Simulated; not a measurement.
input.yaml

```yaml
crystal:
  lattice:
    - [2.5937857173, 0.0, 0.0]
    - [-1.2968928587, 2.2462843232, 0.0]
    - [0.0, 0.0, 8.4992252401]
  atoms:
    - { symbol: Ni, position: [0.0, 0.0, 1.0], spin: 0.667 }
    - { symbol: Ni, position: [0.0, 0.0, 0.5], spin: 0.667 }
    - { symbol: Ni, position: [0.3333333333, 0.6666666667, 0.25], spin: 0.676 }
    - { symbol: Ni, position: [0.6666666667, 0.3333333333, 0.75], spin: 0.676 }
hamiltonian:
  xc: blyp
  pseudopotentials:
    kind: paw
    paw:
      Ni: "pseudopotentials/Ni.paw"
basis:
  ecutwfc: 420
  fft_grid_basis: typed
kpoints:
  mp_grid: { grid: [16, 16, 5], shift: [0, 0, 0] }
magnetization:
  spin_polarized: true
scf:
  occupations: { method: fermi_dirac, width: 0.05 }
  lower_state_search: "off"
output:
  stress: true
  write_density: true
  write_potential: true
  elf: true
  volumetric_format: npy
```

and its output:

```
Engine: dft, x86_64-unknown-linux-gnu
Pseudopotentials: kind: paw
Pseudopotential: Ni, paw, valence charge 18, recommended cutoff 420 eV (normal) 
Functional definition: BLYP
  parameter beta = 0.0042
  parameter a = 0.04918
  parameter b = 0.132
  parameter c = 0.2533
  parameter d = 0.349
  exchange = b88_x(beta = beta)
  correlation = lyp_c(a = a, b = b, c = c, d = d)
Crystal: 4 atoms, lattice volume = 49.520 Å³
Basis set: ecut = 420 eV, 995 PW (Γ), exchange–correlation on 36×36×120 points (8 copies of the dense FFT grid, shifted against one another)
Bands: 45, of which v1, the nominal top of the filled ones, is band 36 counted from 1 (35 counted from 0)
Symmetry: 24 space group operations
Space group: P63/mmc (ITA 194), of the structure as read, at distance tolerance 3.7e-5 Å
Magnetic group: BNS 194.263 (UNI 1493), of the structure as read, at distance tolerance 3.7e-5 Å
k-points: 90 of 1280
Non-local potential: Ni, projectors of the file, l = 0: 3, l = 1: 2, l = 2: 3, l = 3: 1
PAW form: soft (Blöchl's): semilocal exchange-correlation on the pseudo side does not see the compensation charge
PAW frozen core: Ni, regenerated for the run's functional, and the local potential with it (the file was generated under x = pbe(κ = 0.804, μ = 0.2195149727645171), c = pbe(β = 0.06672455060314922))
PAW one-centre angular grid: Ni, 590 points (default); XC on 64 Gauss nodes
Initial density: superposition of atomic densities (chi_scale 0.1, normalization cell)
Starting moments: Σ|m| = 2.686 μB on 4 of 4 sites
Initial wavefunctions: pseudopotential atomic-orbital guess
Functional: x = b88, c = lyp
SCF iter   1: F=—  HF=-23393.233217 eV  |F-HF|=—  |Δ(HF+E_count)|=         —  Δρ=5.06e-2 (↑5.06e-2 ↓4.32e-2)  dr2=2.54e0  dr2_m=2.39e-2  M=2.271 μB ∫|m|=2.418 μB  β_m=0.30  ethr=3.10e-3  ⟨swp⟩=5.5  Hψ=25679  notcnv=0  defer=68
spin=Collinear: Kerker preconditioning applied to the charge; magnetization (m = ρ↑ − ρ↓) channel mixes plain (no charge-response kernel on spin).
SCF iter   2: F=—  HF=-23392.995439 eV  |F-HF|=—  |Δ(HF+E_count)|=   2.38e-1  Δρ=1.76e-2 (↑1.76e-2 ↓1.08e-2)  dr2=2.01e-1  dr2_m=3.42e-2  M=2.378 μB ∫|m|=2.561 μB  β_m=0.30  ethr=3.10e-3  ⟨swp⟩=2.9  Hψ=13848  notcnv=0  defer=372
...
SCF iter  15: F=—  HF=-23392.960263 eV  |F-HF|=—  |Δ(HF+E_count)|=   3.00e-7  Δρ=1.85e-5 (↑5.02e-6 ↓1.85e-5)  dr2=1.76e-7  dr2_m=2.70e-8  M=2.579 μB ∫|m|=2.946 μB  β_m=0.94  ethr=8.02e-9  ⟨swp⟩=2.0  Hψ=10577  notcnv=0  defer=363
SCF iter  16: F=-23392.960263 eV  HF=-23392.960263 eV  |F-HF|=1.14e-9  |Δ(HF+E_count)|=   2.26e-8  Δρ=6.17e-6 (↑1.93e-6 ↓6.17e-6)  dr2=7.76e-9  dr2_m=3.35e-9  M=2.579 μB ∫|m|=2.946 μB  ethr=1.39e-10  ⟨swp⟩=12.7  Hψ=54345  notcnv=0
SCF 1 converged in 16 iterations: F = -23392.960263 eV  dr2 = 7.76e-9
SCF converged after 16 iterations
Magnetization: 2.5794 μB (37.2897 up, 34.7103 down)
Absolute magnetization: 2.9487 μB (∫|ρ↑−ρ↓|, with the PAW one-centre terms)
Spin contamination: 0.0329 ħ² per cell (⟨S²⟩ above its minimum at these occupations)
Per-site moments (μB) at R_I (Å): [(0.6776358431870659, 1.0699366083969568), (0.6776358431870658, 1.0699366083969568), (0.6884961048276377, 1.0699366083969568), (0.6884961048276376, 1.0699366083969568)]
Free energy (F): -23392.960263 eV
Harris-Foulkes:  -23392.960263 eV  (|F-HF|=1.14e-9)
Internal energy: -23392.889488 eV  (E = F + TS)
E sigma→0 (E₀):  -23392.924875 eV
Entropy (-TS):   -0.070774 eV (-17.694 meV/atom)
Fermi energy:    15.841770 eV
--- Per-component energies (eV) ---
  E_band       = -1280.551471
  E_kinetic    = 1125.536400
  E_local      = -14597.997047  (includes V_loc(G=0)·N_el)
  E_nonlocal   = 2531.462260
  E_hartree    = 6096.439198
  E_xc         = -328.818059
  E_vxc        = -422.845044  (∫ρ·V_xc dr)
  E_paw        = -6569.738883  (= ΣΔE_a)
  E_vpaw       = -2109.582092  (= ΣTr[D̂ρ^β])
  E_aug_tail   = 0.001748  (compensation charges beyond the density's cutoff)
  E_ewald      = -11649.790454
  E_core_change = 0.015349  (= ΣΔE_core)
  E_smearing   = -0.070774  (= −TS)
  E_closure    = -0.000000  (closes the sum)
  Σ components = -23392.960263   (vs F -23392.960263, Δ=0.00e0)
--- Stress (GPa, compression-positive) ---
      -10.783193       0.000000       0.000000
       -0.000000     -10.783193       0.000000
        0.000000       0.000000     -10.600546
  P = ⅓ Tr σ = -10.7223 GPa (-107.223 kbar)
--- Band table (eV; the first three rows and the last of 180) ---
  k-point 0 ↑: bands = ["-87.3996", "-87.3964", "-87.3732", "-87.3700", "-47.9269", "-47.8786", "-47.8347", "-47.8227", "-47.8227", "-47.8171", "-47.8171", "-47.8053", "-47.8053", "-47.7997", "-47.7997", "-47.7860", "7.7206", "9.7608", "9.7641", "11.6224", "13.4123", "13.4809", "13.6699", "13.6918", "13.6918", "13.7019", "13.7019", "13.8706", "13.8706", "13.8950", "13.8950", "14.5015", "14.5015", "14.7192", "14.7192", "14.8988", "14.8988", "15.1737", "15.1737", "15.8878", "20.5470", "28.9458", "28.9553", "37.4398", "38.0435"]
  k-point 1 ↑: bands = ["-87.3993", "-87.3968", "-87.3728", "-87.3703", "-47.9238", "-47.8868", "-47.8265", "-47.8223", "-47.8223", "-47.8178", "-47.8178", "-47.8045", "-47.8045", "-47.8001", "-47.8001", "-47.7891", "7.8095", "9.0792", "10.4723", "11.5820", "13.4527", "13.5694", "13.6511", "13.7072", "13.7072", "13.7142", "13.7142", "13.8520", "13.8520", "13.8733", "13.8733", "14.5235", "14.5235", "14.6940", "14.6940", "14.9356", "14.9356", "15.1527", "15.1527", "15.4548", "21.1894", "26.6809", "31.3389", "37.4908", "37.8653"]
  k-point 2 ↑: bands = ["-87.3986", "-87.3976", "-87.3720", "-87.3710", "-47.9149", "-47.9016", "-47.8211", "-47.8211", "-47.8195", "-47.8195", "-47.8116", "-47.8029", "-47.8029", "-47.8012", "-47.8012", "-47.7981", "8.0734", "8.5031", "11.0673", "11.4266", "13.5262", "13.5989", "13.7456", "13.7456", "13.7459", "13.7459", "13.8121", "13.8121", "13.8234", "13.8234", "13.9298", "14.5772", "14.5772", "14.6231", "14.6399", "14.6399", "15.0138", "15.0138", "15.0944", "15.0944", "22.6814", "24.5684", "33.8029", "36.2611", "37.6371"]
  k-point 89 ↓: bands = ["-86.5177", "-86.5176", "-86.5077", "-86.5077", "-47.0772", "-47.0757", "-47.0719", "-47.0663", "-47.0540", "-47.0496", "-47.0464", "-47.0411", "-47.0061", "-47.0052", "-46.9948", "-46.9894", "13.1524", "13.1525", "13.1928", "13.2086", "13.3929", "13.4151", "13.4370", "13.4929", "14.0861", "14.1144", "14.1477", "14.1996", "14.9168", "14.9288", "15.2704", "15.2968", "15.7946", "15.8468", "15.9806", "15.9808", "19.5776", "19.8517", "21.1088", "21.1886", "21.4595", "21.8042", "23.4753", "23.9834", "25.1297"]
```

Run time: the BLYP equation of state behind this (4 atoms in its input) took 8.5 s on 2 threads of Intel Xeon 6975P-C (Granite Rapids). The host was shared, so the time is rough. The program was a development build.
